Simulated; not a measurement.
# Property card for CoSi3Ru2

These are results of an electronic-structure code, DFT PBE, scalar-relativistic, plane waves, PAW, not measurements.

Cutoff 420 eV; k points 12×12×6 on the computed 6-atom cell (Γ-centred); Gaussian smearing, width 0.10 eV; no spin polarisation.

The structure is relaxed at this level of theory with its symmetry kept, and needn't be the ground state of this composition.

Space group P4/mmm (No. 123). a = 2.917 Å, b = 2.917 Å, c = 8.497 Å, α = 90.00°, β = 90.00°, γ = 90.00°
| atom | site | symmetry | x | y | z |
| --- | --- | --- | --- | --- | --- |
| Co | 1a | 4/mmm | 0.0000 | 0.0000 | 0.0000 |
| Si | 2h | 4mm | 0.5000 | 0.5000 | 0.8470 |
| Si | 1d | 4/mmm | 0.5000 | 0.5000 | 0.5000 |
| Ru | 2g | 4mm | 0.0000 | 0.0000 | 0.6739 |

| Quantity | Value |
| --- | --- |
| Space group | P4/mmm (No. 123) |
| Volume per atom | 12.05 Å³ |
| Formation energy from the elements' standard states (uncorrected) | -0.535 eV/atom |
| Kohn–Sham band gap | none (metal) |
| Density of states at the Fermi level | 1.7 states/eV per cell |
| Orbital (Löwdin) character within 0.5 eV of the Fermi level | Co 3d 49 %, Ru 4d 20 %, Si 3p 18 %, Si 3s 8 %, unprojected 4 % |
| Bulk modulus | 239 GPa |
| Its pressure derivative | 4.8 |
| Bader charge by site (e) | Co (1 in the cell) -0.35, Si (2 in the cell) 0.53, Si (1 in the cell) 0.69, Ru (2 in the cell) -0.70 |

A magnetic start lost its moments in a first run, so spin was left out; other magnetic orders weren't tried.

The cell was found from a structure generator's guess, not taken from experiment. Löwdin shares on free-atom orbitals overweight diffuse shells.

Wall times with 6 atoms in the input, where recorded: PBE single point (2 runs), 12 s to 2.5 min each; PBE cell relaxation, 4.6 min. They ran on one thread of Intel Xeon at 2.7 GHz. Launch command: `dft run input.yaml --threads 1 --pin off --max-ram 2560MiB --backend cpu --events-out ev --progress --plain --runs-dir out`. Each time covers all that its run computed. The hosts were shared, and the program was a development build.
